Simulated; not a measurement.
## Energy ranking of Sc2BP3 structures

These are results of DFT PBE, scalar-relativistic, plane waves, PAW, not measurements. Settings: cutoff 420 eV, Γ-centred meshes spaced at most about 0.3 Å⁻¹, and about 0.25 Å⁻¹ or finer for metals (2π included), Gaussian smearing. No spin polarisation.

Formation energies are uncorrected and refer to the elements' standard structures at the same level. The references include black phosphorus.

Temperature and zero-point effects are left out. Only the structures computed here compete, so a lower one can exist. For metals, differences of a few meV/atom aren't resolved. The reference form of P is held partly by dispersion forces, which this level lacks.

Invented guesses were relaxed alike, and ends that match in structure were merged. ΔE counts from the first row. Coordination counts P atoms around B and Sc (those within 1.25 times the shortest such distance or 1.15 times the sum of covalent radii; a plus sign parts nearer from farther groups; the shortest distance is added where it is long for a bond; a slash parts the counts of unlike sites). The ends were matched against large subsets of the Crystallography Open Database and the Materials Project, so a missing match doesn't prove that a structure is unreported.

```
#                                        reached from  type and space group  atoms  Å³/atom            coordination  ΔE (meV/atom)  gap on mesh (eV)  in databases
1  a relaxed cell, shaken at random and relaxed again            Pm (No. 6)      6     15.5               Sc 7, B 2              0              0.00      no match
2                               Zr2Sb3Pd type (P-4m2)       P-4m2 (No. 115)      6     14.6    Sc 7, B 4 from 2.3 Å            187              0.00      no match
3                                         random cell       P-6m2 (No. 187)      6     23.3           Sc 3+2/6, B 2            330              0.00      no match
4                              Li3Tl2Cd type (P4/mmm)      P4/mmm (No. 123)      6     15.2    Sc 8, B 8 from 2.6 Å            364              0.00      no match
5                                         random cell    P4_2/mnm (No. 136)     12     18.0             Sc 5+2, B 2            470              0.00      no match
6                                Sm2Fe3Ru type (R-3m)        R-3m (No. 166)      6     14.6  Sc 3+6, B 6 from 2.3 Å            583              0.00      no match
7                              LaMn2Ni3 type (P6/mmm)      P6/mmm (No. 191)      6     16.3   Sc 6, B 12 from 3.4 Å            586              0.00      no match
8                                CsLi2I3 type (P-4m2)       P-4m2 (No. 115)      6     21.5    Sc 4, B 8 from 2.9 Å            796              0.00      no match
```

The lowest: Space group Pm (No. 6), monoclinic, a = 4.051 Å, b = 3.289 Å, c = 7.254 Å, β = 106.3°. Sc on its first site is surrounded by 4 P at 2.56–2.72 Å, 2 B at 2.64 Å, 3 P at 2.88–2.91 Å and 2 Sc at 3.29 Å; around Sc on its second site lie 2 B at 2.56–2.57 Å and 7 P at 2.63–2.88 Å; B is surrounded by 2 P at 1.96 Å and 4 Sc at 2.56–2.64 Å; P on its first site has 2 P at 2.35 Å, 2 Sc at 2.68 Å and 3 Sc at 2.88 Å; P on its second site has 2 P at 2.35 Å and 5 Sc at 2.72–2.91 Å; 1 more site not described. Its energy over the elements is −0.66 eV/atom. A negative formation energy is needed for stability but isn't enough: competing phases decide. An observed structure of this formula, if there is one, may be missing.

```cif
data_structure
_symmetry_space_group_name_H-M 'P 1'
_symmetry_Int_Tables_number 1
_cell_length_a 4.0515
_cell_length_b 3.2890
_cell_length_c 7.2542
_cell_angle_alpha 90.000
_cell_angle_beta 106.293
_cell_angle_gamma 90.000
_cell_volume 92.78
loop_
_atom_site_label
_atom_site_type_symbol
_atom_site_fract_x
_atom_site_fract_y
_atom_site_fract_z
_atom_site_occupancy
Sc1 Sc 0.51100 0.50000 0.24448 1
Sc2 Sc 0.99108 0.00000 0.75250 1
B1 B 0.60673 0.00000 0.97860 1
P1 P 0.38934 0.50000 0.61736 1
P2 P 0.11959 0.00000 0.39513 1
P3 P 0.88226 0.50000 0.01194 1
```

The second: Space group P-4m2 (No. 115), tetragonal, a = 3.238 Å, c = 8.380 Å. Sc is surrounded by 2 B at 2.65 Å, 7 P at 2.65–2.77 Å and 4 Sc at 3.24 Å; around B lie 4 P at 2.29 Å and 4 Sc at 2.65 Å; around P on a site of symmetry 2mm lie 4 P at 2.65 Å, 5 Sc at 2.70–2.77 Å and 4 P at 3.24 Å; P on a site of symmetry -4m2 is surrounded by 4 B at 2.29 Å and 4 Sc at 2.65 Å. The shortest distance is 1.96 Å (B–P) in the first and 2.29 Å (B–P) in the second. The first holds P–P chains (shortest 2.35 Å); in the second the shortest P–P distance is 2.65 Å, near bonding range too. Shaken at random and relaxed again, row 2 falls into row 1, 187 meV/atom lower, so it is a saddle point or a shallow minimum. Cells without such a test can be saddle points. Some structure types and database cells were kept out of the candidates from the start, so a known form may be missing.
